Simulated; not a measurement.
# SrO2 (CaC2 type): from the first guess to the electronic structure

Computed with an electronic-structure code (DFT PBEsol, scalar-relativistic, plane waves, PAW, unless a step's input says otherwise).

## (1) Starting point

It takes space group I4/mmm (No. 139, tetragonal). Conventional cell: a = 3.704 Å, b = 3.704 Å, c = 6.076 Å, α = 90.00°, β = 90.00°, γ = 90.00°. Around Sr (site symmetry 4/mmm) lie 10 O at 2.47 to 2.68 Å. O (site symmetry 4mm) is surrounded by 1 O at 1.14 Å.

Structure file:

```cif
data_structure
_symmetry_space_group_name_H-M 'I4/mmm'
_symmetry_Int_Tables_number 139
_cell_length_a 3.7044
_cell_length_b 3.7044
_cell_length_c 6.0756
_cell_angle_alpha 90.000
_cell_angle_beta 90.000
_cell_angle_gamma 90.000
_cell_volume 83.37
loop_
_atom_site_label
_atom_site_type_symbol
_atom_site_symmetry_multiplicity
_atom_site_Wyckoff_symbol
_atom_site_fract_x
_atom_site_fract_y
_atom_site_fract_z
_atom_site_occupancy
Sr1 Sr 2 a 0.00000 0.00000 0.00000 1
O1 O 4 e 0.00000 0.00000 0.40600 1
```

## (2) Full relaxation

input.yaml

```yaml
crystal:
  lattice:
    - [-1.8521910084, 1.8521910084, 3.0377837104]
    - [1.8521910084, -1.8521910084, 3.0377837104]
    - [1.8521910084, 1.8521910084, -3.0377837104]
  atoms:
    - { symbol: Sr, position: [0.0, 0.0, 0.0] }
    - { symbol: O, position: [0.406, 0.406, 0.0] }
    - { symbol: O, position: [0.594, 0.594, 0.0] }
basis:
  ecutwfc: 420
  ecutrho_ratio: 4
kpoints:
  mp_grid: { grid: [12, 12, 12] }
hamiltonian:
  xc: pbesol
scf:
  occupations: { method: gaussian, width: 0.05 }
output:
  forces: true
  stress: true
  eigenvalues: true
relax:
  f_tol: 0.01
  max_steps: 60
  cell: { stress_tol: 0.04 }
```

Run with:

```bash
$ dft run input.yaml --threads 4 --pin off --max-ram 4096MiB --backend cpu --events-out ev --progress --plain --runs-dir out
```

Q: Estimate wall time and peak memory on 4 threads of Arm Neoverse N1, shared host.

About 30 s, with a peak of 0.41 GiB.
